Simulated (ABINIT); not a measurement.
A run of ABINIT 10.8.3 (patched build):

Contents of run.abi:

```
# Pseudopotentials
pp_dirpath "./"
pseudos "Sn.GGA_PBE-JTH.xml, S.GGA_PBE-JTH.xml"

# Structure
acell 3.5829075879 3.5829075879 3.61376 Angstrom
rprim
     0.6378143851    -0.7701901130     0.0000000000
     0.6378143851     0.7701901130     0.0000000000
     0.0000000000     0.0000000000     1.0000000000
ntypat 2
znucl 50 16
natom 2
typat 1 2
xcart
     0.0000000000     0.0000000000     0.0000000000
     4.3184588318     0.0000000000     3.4145083401
chkprim 0
chksymtnons 0
tolsym 1.0e-6

# Plane-wave basis
ecut 598.650497 eV
pawecutdg 44.0
pawxcdev 0

# k points
kptopt 1
ngkpt 8 8 7
nshiftk 1
shiftk 0.0 0.0 0.0

# Exchange and correlation
ixc 11

# Bands and occupations
nband 14
occopt 3
tsmear 0.05 eV

# SCF cycle
nstep 100
tolvrs 1.0e-9

# Output
iomode 3
prtwf 0
prteig 0
prtebands 0
prtden 1
prtvha 1
prtvclmb 1
prtpot 1
```

Potentials or basis: JTH PAW PBE v2.0.

Run with:

```bash
$ abinit run.abi > log 2>&1
```

Hardware: 1 thread of Arm Neoverse V1, on a shared host.

How long does it take, and how much memory?

Wall time 44 s on 1 thread of Arm Neoverse V1, on a shared host, peak memory 0.16 GiB. Counts: scf iterations 9, mpi ranks 1, k points 84, bands 14, plane waves 1531.
